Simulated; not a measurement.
Run, YB$_{2}$

Input file of the program:

```yaml
crystal:
  lattice:
    - [3.431801, 0.0, 0.0]
    - [-1.715901, 2.972029, 0.0]
    - [0.0, 0.0, 3.709571]
  atoms:
    - { symbol: "Y", position: [0.0, 0.0, 0.0] }
    - { symbol: B, position: [0.3333, 0.6667, 0.5] }
    - { symbol: B, position: [0.6666, 0.3333, 0.5] }
  symmetry: { tolerance: 0.0003 }
kpoints:
  mp_grid: { grid: [11, 11, 9], shift: [0, 0, 0] }
  band_path:
    path:
      - [0.0, 0.0, 0.0]
      - [0.49999986, 1.8e-07, 0.0]
      - [0.33333324, 0.33333361, 0.0]
      - [0.0, 0.0, 0.0]
      - [0.0, 0.0, 0.5]
      - [0.49999986, 1.8e-07, 0.5]
      - [0.33333324, 0.33333361, 0.5]
      - [0.0, 0.0, 0.5]
      - [0.49999986, 1.8e-07, 0.5]
      - [0.49999986, 1.8e-07, 0.0]
      - [0.33333324, 0.33333361, 0.5]
    npoints: 6
magnetization:
  spin_polarized: false
scf:
  occupations: { method: fermi_dirac, width: 0.0195 }
  lower_state_search: "off"
  max_iter: 200
hamiltonian:
  pseudopotentials: { kind: paw }
  xc: pbe
basis:
  ecutwfc: 420
  fft_grid_basis: typed
output:
  forces: true
  stress: true
  eigenvalues: true
  bader: true
  populations: true
  elf: true
  write_potential: true
  volumetric_format: npy
  dos:
    e_range: [-12, 8]
    de: 0.05
    projected: { site_lists: { B: [B], "Y": ["Y"] } }
checkpoint:
  read: saved_state
```

The run starts from an earlier solution of this cell. 

Output (shortened):

```
SCF iter   1: F=—  Δρ=1.07e-3  dr2=4.44e-4
SCF iter   2: F=—  Δρ=4.75e-4  dr2=6.54e-5
SCF iter   3: F=—  Δρ=2.16e-4  dr2=1.48e-5
SCF iter   4: F=-4162.0757 eV  Δρ=1.62e-5  dr2=5.90e-8
Free energy (F): -4162.0757 eV
Harris-Foulkes:  -4162.0757 eV  (|F-HF|=1.16e-8)
Internal energy: -4162.0742 eV  (E = F + TS)
E sigma→0 (E₀):  -4162.0750 eV
Entropy (-TS):   -0.0015 eV (-0.498 meV/atom)
Fermi energy:    11.5112 eV
--- Stress (GPa, compression-positive) ---
      -12.7787       0.0000       0.0000
        0.0000     -12.7787       0.0000
        0.0000       0.0000       6.9196
  P = ⅓ Tr σ = -6.2126 GPa (-62.126 kbar)
--- Löwdin populations: 3 sites ---
  site symbol       q [e]
     0      Y     10.2764
     1      B      3.3503
     2      B      3.3503
  spilling = 0.0014 (of n_electrons = 17.0000)
--- Bader charges: 3 sites ---
  site symbol  charge [e]  shift [e]
     0      Y      1.6192     0.0000
     1      B     -0.8099     0.0000
     2      B     -0.8092     0.0000
```

Origin: a known structure type with other elements, at an estimated volume, so it need not be a known compound.

Cost: the run behind this (3 atoms in its input) took 15 s of wall time on one thread (processor not recorded). The program was a development build.
